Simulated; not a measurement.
An input:

```yaml
crystal:
  lattice:
    - [2.5195561472, 0.0, 0.0]
    - [0.0, 2.5195561472, 0.0]
    - [0.0, 0.0, 2.5195561472]
  atoms:
    - { symbol: Cu, position: [0.0, 0.0, 0.0] }
hamiltonian:
  xc: blyp
  pseudopotentials:
    kind: paw
    paw:
      Cu: "pseudopotentials/Cu.paw"
basis:
  ecutwfc: 420
  fft_grid_basis: typed
kpoints:
  mp_grid: { grid: [14, 14, 14], shift: [0, 0, 0] }
magnetization:
  spin_polarized: false
scf:
  occupations: { method: fermi_dirac, width: 0.1 }
  lower_state_search: "off"
output:
  stress: true
```

Output

```
Engine: dft, aarch64-unknown-linux-gnu
Pseudopotentials: kind: paw
Pseudopotential: Cu, paw, valence charge 19, recommended cutoff 420 eV (normal) 
Functional definition: BLYP
  parameter beta = 0.0042
  parameter a = 0.04918
  parameter b = 0.132
  parameter c = 0.2533
  parameter d = 0.349
  exchange = b88_x(beta = beta)
  correlation = lyp_c(a = a, b = b, c = c, d = d)
Crystal: 1 atoms, lattice volume = 15.995 Å³
Basis set: ecut = 420 eV, 305 PW (Γ), exchange–correlation on 36×36×36 points (8 copies of the dense FFT grid, shifted against one another)
Bands: 14, of which v1, the nominal top of the filled ones, is band 10 counted from 1 (9 counted from 0)
Symmetry: 48 space group operations
Space group: Pm-3m (ITA 221), of the structure as read, at distance tolerance 2.5e-5 Å
k-points: 120 of 2744
Non-local potential: Cu, projectors of the file, l = 0: 3, l = 1: 2, l = 2: 3, l = 3: 1
PAW form: soft (Blöchl's): semilocal exchange-correlation on the pseudo side does not see the compensation charge
PAW frozen core: Cu, regenerated for the run's functional, and the local potential with it (the file was generated under x = pbe(κ = 0.804, μ = 0.2195149727645171), c = pbe(β = 0.06672455060314922))
PAW one-centre angular grid: Cu, 590 points (default); XC on 64 Gauss nodes
Initial density: superposition of atomic densities (neutral atoms: chi_scale 0, normalization atom), corrected by the library's trained network
Initial wavefunctions: pseudopotential atomic-orbital guess
Functional: x = b88, c = lyp
SCF iter   1: F=—  HF=-6633.852473 eV  |F-HF|=—  |Δ(HF+E_count)|=         —  Δρ=1.13e-2  dr2=1.91e-2  ethr=1.77e-3  ⟨swp⟩=5.6  Hψ=8411  notcnv=0
SCF iter   2: F=—  HF=-6633.850745 eV  |F-HF|=—  |Δ(HF+E_count)|=   1.73e-3  Δρ=7.11e-3  dr2=8.69e-3  ethr=1.01e-4  ⟨swp⟩=1.0  Hψ=2642  notcnv=0
SCF iter   3: F=—  HF=-6633.849591 eV  |F-HF|=—  |Δ(HF+E_count)|=   1.15e-3  Δρ=3.69e-3  dr2=2.00e-3  ethr=4.57e-5  ⟨swp⟩=1.0  Hψ=1651  notcnv=0
SCF iter   4: F=—  HF=-6633.849261 eV  |F-HF|=—  |Δ(HF+E_count)|=   3.30e-4  Δρ=4.17e-4  dr2=1.18e-5  ethr=1.06e-5  ⟨swp⟩=2.0  Hψ=2114  notcnv=0
SCF iter   5: F=—  HF=-6633.849307 eV  |F-HF|=—  |Δ(HF+E_count)|=   4.56e-5  Δρ=1.16e-4  dr2=1.36e-6  ethr=6.19e-8  ⟨swp⟩=2.0  Hψ=2320  notcnv=0
SCF iter   6: F=-6633.849307 eV  HF=-6633.849307 eV  |F-HF|=2.19e-9  |Δ(HF+E_count)|=   1.06e-7  Δρ=1.22e-5  dr2=1.44e-8  ethr=5.26e-10  ⟨swp⟩=3.0  Hψ=6131  notcnv=0
SCF 1 converged in 6 iterations: F = -6633.849307 eV  dr2 = 1.44e-8
SCF converged after 6 iterations
Free energy (F): -6633.849307 eV
Harris-Foulkes:  -6633.849307 eV  (|F-HF|=2.19e-9)
Internal energy: -6633.839316 eV  (E = F + TS)
E sigma→0 (E₀):  -6633.844311 eV
Entropy (-TS):   -0.009991 eV (-9.991 meV/atom)
Fermi energy:    11.454286 eV
--- Per-component energies (eV) ---
  E_band       = -447.476491
  E_kinetic    = 299.607204
  E_local      = -4693.815789  (includes V_loc(G=0)·N_el)
  E_nonlocal   = 388.079254
  E_hartree    = 2063.939018
  E_xc         = -86.891703
  E_vxc        = -111.604705  (∫ρ·V_xc dr)
  E_paw        = -1677.844828  (= ΣΔE_a)
  E_vpaw       = -457.609809  (= ΣTr[D̂ρ^β])
  E_aug_tail   = 0.000219  (compensation charges beyond the density's cutoff)
  E_ewald      = -2926.913161
  E_core_change = 0.000469  (= ΣΔE_core)
  E_smearing   = -0.009991  (= −TS)
  E_closure    = 0.000000  (closes the sum)
  Σ components = -6633.849307   (vs F -6633.849307, Δ=0.00e0)
--- Stress (GPa, compression-positive) ---
       -5.311199      -0.000000      -0.000000
       -0.000000      -5.311199       0.000000
        0.000000       0.000000      -5.311199
  P = ⅓ Tr σ = -5.3112 GPa (-53.112 kbar)
```

Run time: the BLYP equation of state behind this took 1.5 s of wall time on 2 threads of Arm Neoverse N1. The host was shared, so the time is rough. The program was a development build.
